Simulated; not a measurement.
**Structure search for MoRu₃W**

These are results of DFT PBE, scalar-relativistic, plane waves, PAW, not measurements. Settings: cutoff 420 eV, Γ-centred meshes spaced at most about 0.3 Å⁻¹, and about 0.25 Å⁻¹ or finer for metals (2π included), Gaussian smearing. Spin is collinear in cells that carry moments; the others ran without spin or lost their moments.

Energies over the elements count from the elements' standard structures at the same level, with no fitted energy shifts.

These are static total energies at zero pressure. Only the structures computed here compete, so a lower one can exist. Spin–orbit coupling, which can matter for W, is left out. The magnetic state reached may not be the lowest.

Invented guesses were relaxed alike, and ends that match in structure, energy and magnetic state were merged. ΔE counts from the first row. Coordination counts all near atoms (those within 1.25 times the shortest distance at each site; a plus sign parts nearer from farther groups). The ends were matched against large subsets of the Crystallography Open Database and the Materials Project, so a missing match doesn't prove that a structure is unreported.

```tsv
#	reached from	type and space group	atoms	Å³/atom	coordination	ΔE (meV/atom)	gap on mesh (eV)	moments	in databases
1	Ca3GeN type (Pm-3m)	antiperovskite, Pm-3m (No. 221)	5	19.7	Mo 12+8, Ru 2, W 6	0	0.00	parallel, 2.7 μB, with smaller opposite ones on Ru	no match
2	BaCeO3 type (Pm-3m)	antiperovskite, Pm-3m (No. 221)	5	18.8	Mo 6, Ru 2, W 12+8	105	0.00	parallel, 1.9 μB	no match
3	Sc3SnB type (Pm-3m)	antiperovskite, Pm-3m (No. 221)	5	18.6	Mo 6, Ru 2, W 12+8	133	0.00	none	no match
4	random cell	P4/mmm (No. 123)	5	22.8	Mo 2, Ru 4, W 6	210	0.00	opposed, unequal moments (Mo +1.0, W -0.1, Ru -0.6 μB)	no match
```

The lowest: Space group Pm-3m (No. 221), cubic, a = 4.615 Å. Mo has 12 Ru at 3.26 Å; W has 6 Ru at 2.31 Å; Ru has 2 W at 2.31 Å, 4 Mo at 3.26 Å and 8 Ru at 3.26 Å. Its energy over the elements is +1.82 eV/atom. The separate elements lie lower, so it is unstable against them. An observed structure of this formula, if there is one, may be missing.

```cif
data_structure
_symmetry_space_group_name_H-M 'P 1'
_symmetry_Int_Tables_number 1
_cell_length_a 4.6151
_cell_length_b 4.6151
_cell_length_c 4.6151
_cell_angle_alpha 90.000
_cell_angle_beta 90.000
_cell_angle_gamma 90.000
_cell_volume 98.30
loop_
_atom_site_label
_atom_site_type_symbol
_atom_site_fract_x
_atom_site_fract_y
_atom_site_fract_z
_atom_site_occupancy
Mo1 Mo 0.00000 0.00000 0.00000 1
W1 W 0.50000 0.50000 0.50000 1
Ru1 Ru 0.00000 0.50000 0.50000 1
Ru2 Ru 0.50000 0.00000 0.50000 1
Ru3 Ru 0.50000 0.50000 0.00000 1
```

The second: Space group Pm-3m (No. 221), cubic, a = 4.543 Å. Mo is surrounded by 6 Ru at 2.27 Å; around Ru lie 2 Mo at 2.27 Å, 4 W at 3.21 Å and 8 Ru at 3.21 Å; W is surrounded by 12 Ru at 3.21 Å. Counting all near atoms, the first has Mo 12+8, Ru 2, W 6 and the second has Mo 6, Ru 2, W 12+8. Cells relaxed within their symmetry can be saddle points. Some types were kept out of the candidates beforehand, so the set may lack a known form.
